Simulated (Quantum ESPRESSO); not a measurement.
## EuCl2: single point with PBE+U

Crystal: EuCl2.

```
Eu Cl
1.0
    -1.94455    1.94455    4.75937
     1.94455   -1.94455    4.75937
     1.94455    1.94455   -4.75937
Eu Cl
1 2
Cartesian
  0.0000 0.0000 0.0000
  0.0000 0.0000 3.1916
  0.0000 0.0000 6.3271
```

The cell comes from a database or a generator and needn't be the stable form of this composition.

```
Program                          : Quantum ESPRESSO 7.5
Task                             : single point
Functional                       : PBE
Potentials or basis              : JTH 2.0 PBE
Cutoff                           : 680 eV
Density cutoff                   : 4082 eV
k mesh                           : 3 × 3 × 3
Occupations                      : gaussian, width 0.05 eV
Spin                             : collinear spin, ferromagnetic start
Starting moments                 : [7.0, 0.0, 0.0] μB
Hubbard terms                    : Eu f U = 5 eV
Hubbard projectors               : atomic
Double                           : 2
Magnetic state asked for         : free
Moments locked                   : none
Start of the occupations         : random6
Formal shell electrons           : 1 f7
Mixing beta                      : 0.3
Iterations with occupations held : 8
Nosym                            : yes
SCF threshold                    : 7.5e-07 Ry
Most SCF iterations              : 100
Mixing ndim                      : 12
```

```json
{"Largest force": "0.757 eV/Å", "Band gap on the k mesh": "1.26 eV, indirect (least direct gap 1.41 eV)", "Net moment": "7.00 μB per cell", "Absolute moment": "7.12 μB per cell", "Site moments": "Eu +6.91; Cl -0.02 μB", "Valence electrons inside the program's atomic spheres": "Eu 14.85; Cl 6.74"}
```

Forces in eV/Å, atoms in the order of the input:
```
Eu   0.000  0.000  0.000
Cl   0.000  0.000  0.757
Cl   0.000  0.000 -0.757
```

Levels at points of the mesh, in eV from the valence-band top:
Spin up:
```tsv
k point	band 16	band 17	band 18	band 19	band 20	band 21	band 22	band 23
(0.00, 0.00, 0.00)	-0.27	-0.27	-0.14	-0.14	1.48	2.68	4.95	5.53
```
Spin down:
```csv
k point,band 9,band 10,band 11,band 12,band 13,band 14,band 15,band 16
"(0.00, 0.00, 0.00)",-3.37,-1.93,-1.93,-1.82,2.29,3.24,5.95,6.13
```

Eigenvalues of the final occupation matrices:
| site | spin | trace | eigenvalues |
| --- | --- | --- | --- |
| Eu 1 4f | 1 | 6.95 | 0.99 0.99 0.99 0.99 0.99 0.99 1.00 |
| Eu 1 4f | 2 | 0.01 | 0.00 0.00 0.00 0.00 0.00 0.00 0.00 |

Run time: 3.7 min on 1 thread of Arm Neoverse V1, on a shared host, peak memory 0.5 GiB.

Caveat: the k mesh is coarse (spacing up to 0.76 Å⁻¹), so the values aren't converged; spin-orbit coupling is left out, which moves the levels of the heavy elements; an odd mesh through Γ misses points on the zone boundary, where band edges often lie; a cell with one magnetic atom can't hold antiferromagnetic order, which such compounds often take.
